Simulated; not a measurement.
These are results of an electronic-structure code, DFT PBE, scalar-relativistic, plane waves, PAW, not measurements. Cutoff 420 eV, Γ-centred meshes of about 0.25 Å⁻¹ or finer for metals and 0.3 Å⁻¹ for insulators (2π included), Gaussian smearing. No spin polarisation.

These are static total energies at zero pressure.

Compare these two cells of In₃Te₅, each relaxed at this level.

A.

```xyz
8
Lattice="8.1877 0.0000 0.0000 -4.0938 7.0907 0.0000 0.0000 0.0000 4.5319" Properties=species:S:1:pos:R:3 pbc="T T T"
In    4.9163    0.0000    2.2660
In   -2.4582    4.2577    2.2660
In    1.6357    2.8330    2.2660
Te    1.7170    0.0000    0.0000
Te   -0.8585    1.4869    0.0000
Te    3.2354    5.6038    0.0000
Te    0.0000    4.7271    0.0000
Te    4.0938    2.3636    0.0000
```

B.

```xyz
8
Lattice="6.6024 0.0000 0.0000 0.0000 6.6024 0.0000 0.0000 0.0000 6.1580" Properties=species:S:1:pos:R:3 pbc="T T T"
In    0.0000    0.0000    0.0000
In    3.3012    0.0000    3.0790
In    0.0000    3.3012    3.0790
Te    2.0487    2.0487    5.1568
Te    4.5536    4.5536    5.1568
Te    2.0487    4.5536    1.0012
Te    4.5536    2.0487    1.0012
Te    0.0000    0.0000    3.0790
```

Question: Which form is favoured at zero pressure, and by what margin per atom?

Answer: They are level within the accuracy (2 meV/atom apart, with A the lower in these runs). A has space group P-62m (No. 189), 32.9 Å³/atom and no gap on its mesh; B has space group P-42m (No. 111), 33.6 Å³/atom and no gap. Counting Te atoms around In (those within 1.25 times the shortest such distance or 1.15 times the sum of covalent radii; the shortest distance is added where it is long for a bond), A has In 10 from 3.4 Å and B has In 6. A holds Te–Te units of three or more atoms (shortest 2.97 Å); in B the shortest Te–Te distance is 3.21 Å, near bonding range too. Both come from trial cells of a structure search, whose lowest cell (Pm-3m, 31.6 Å³/atom) lies 148 meV/atom below the lower of the two.

The k mesh leaves some 4 meV/atom of noise in the energy of each metallic cell. These runs have no spin–orbit coupling, which can matter for Te. In P-62m, P-42m an odd number of electrons in the primitive cell allows no gap without spin; a larger cell or a magnetic state could open one. Cells relaxed within their symmetry can be saddle points. Some types were kept out of the candidates beforehand, so the set may lack a known form.

The near-tie between A and B is a contest between two unfavourable structures, since a Pm-3m cell of the same search lies 148 meV/atom below A. Trivalent indium supplies slightly too few electrons to fill the Te p shell of every telluride ion, leaving holes in Te–Te antibonding states at the top of the valence band. Contacts between Te atoms can partly absorb this deficit. A does so more strongly, with stretched bonds of 2.97 Å, but its In–Te contacts, from 3.4 Å, are long and weak despite their number. B has fewer In neighbours and looser Te–Te contacts. These gains and losses probably almost cancel.

Known indium tellurides near this composition are typically semiconductors with tetrahedral indium and shorter In–Te bonds. Neither cell reproduces that pattern. The smaller volume of A suggests that compression would favour it over B, though not over the denser Pm-3m cell.

Run times: 3 of the runs behind this (PBE cell relaxation; inputs of 8 atoms) needed 1.7 to 14 min of wall time each, on one thread of Arm Neoverse V1. Launch command: `dft run input.yaml --threads 1 --pin off --max-ram 2560MiB --backend cpu --events-out ev --progress --plain --runs-dir out`. The hosts were shared with other jobs. The program was a development build.
